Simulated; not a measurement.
All numbers below come from DFT PBE, scalar-relativistic, plane waves, PAW, and for the lanthanide a 4f-in-core norm-conserving potential. All cells share a 770 eV cutoff and Γ-centred k meshes spaced at most about 0.3 Å⁻¹ (about 0.25 or finer for metals, 2π included). No spin polarisation.

Each guess is relaxed in cell and atoms at zero pressure, on a coarse mesh first where it starts far from rest and then on a converged one. The steps can't lower the symmetry of the start, but it can rise. Energies are static (0 K, no zero-point motion).

Two unrelaxed guesses for BaErB₄:

Guess 1.

```cif
data_structure
_symmetry_space_group_name_H-M 'F-43m'
_symmetry_Int_Tables_number 216
_cell_length_a 7.2739
_cell_length_b 7.2739
_cell_length_c 7.2739
_cell_angle_alpha 90.000
_cell_angle_beta 90.000
_cell_angle_gamma 90.000
_cell_volume 384.87
loop_
_atom_site_label
_atom_site_type_symbol
_atom_site_symmetry_multiplicity
_atom_site_Wyckoff_symbol
_atom_site_fract_x
_atom_site_fract_y
_atom_site_fract_z
_atom_site_occupancy
Ba1 Ba 4 c 0.25000 0.25000 0.25000 1
Er1 Er 4 a 0.00000 0.00000 0.00000 1
B1 B 16 e 0.87563 0.37563 0.12437 1
```

Guess 2.

```cif
data_structure
_symmetry_space_group_name_H-M 'Cmmm'
_symmetry_Int_Tables_number 65
_cell_length_a 5.3381
_cell_length_b 5.4741
_cell_length_c 6.9488
_cell_angle_alpha 90.000
_cell_angle_beta 90.000
_cell_angle_gamma 90.000
_cell_volume 203.05
loop_
_atom_site_label
_atom_site_type_symbol
_atom_site_symmetry_multiplicity
_atom_site_Wyckoff_symbol
_atom_site_fract_x
_atom_site_fract_y
_atom_site_fract_z
_atom_site_occupancy
Ba1 Ba 2 a 0.00000 0.00000 0.00000 1
Er1 Er 2 d 0.00000 0.00000 0.50000 1
B1 B 8 n 0.50000 0.13074 0.25071 1
```

Question: Where do they end, and which end is lower?

Answer: Guess 2 ends lower, by 0.79 eV/atom. Guess 1: F-43m at 16.0 Å³/atom → F-43m at 14.9 Å³/atom; Guess 2: Cmmm at 16.9 Å³/atom → P6/mmm at 13.4 Å³/atom. Counting B atoms around Ba and Er (those within 1.25 times the shortest such distance or 1.15 times the sum of covalent radii, 1.27 where that leaves under three), the end of guess 1 and the end of guess 2 both have Ba 12, Er 12. The end of guess 1 holds B–B units of three or more atoms (shortest 1.74 Å); the end of guess 2 holds B–B nets (shortest 1.89 Å). End of guess 1. Conventional cell: a = 7.092 Å. Around Ba lie 12 B at 3.06 Å and 4 Er at 3.07 Å; Er has 12 B at 2.90 Å and 4 Ba at 3.07 Å; B has 3 B at 1.74 Å, 3 Er at 2.90 Å and 3 Ba at 3.06 Å. End of guess 2. Conventional cell: a = 3.274 Å, c = 8.689 Å. Ba is surrounded by 12 B at 3.13 Å, 6 Ba at 3.27 Å and 2 Er at 4.34 Å; Er is surrounded by 12 B at 2.65 Å and 6 Er at 3.27 Å; B is surrounded by 3 B at 1.89 Å, 3 Er at 2.65 Å and 3 Ba at 3.13 Å.

Ends held by symmetry can be saddle points.

The lanthanide is trivalent by construction, without f bands, f moments or other valences.
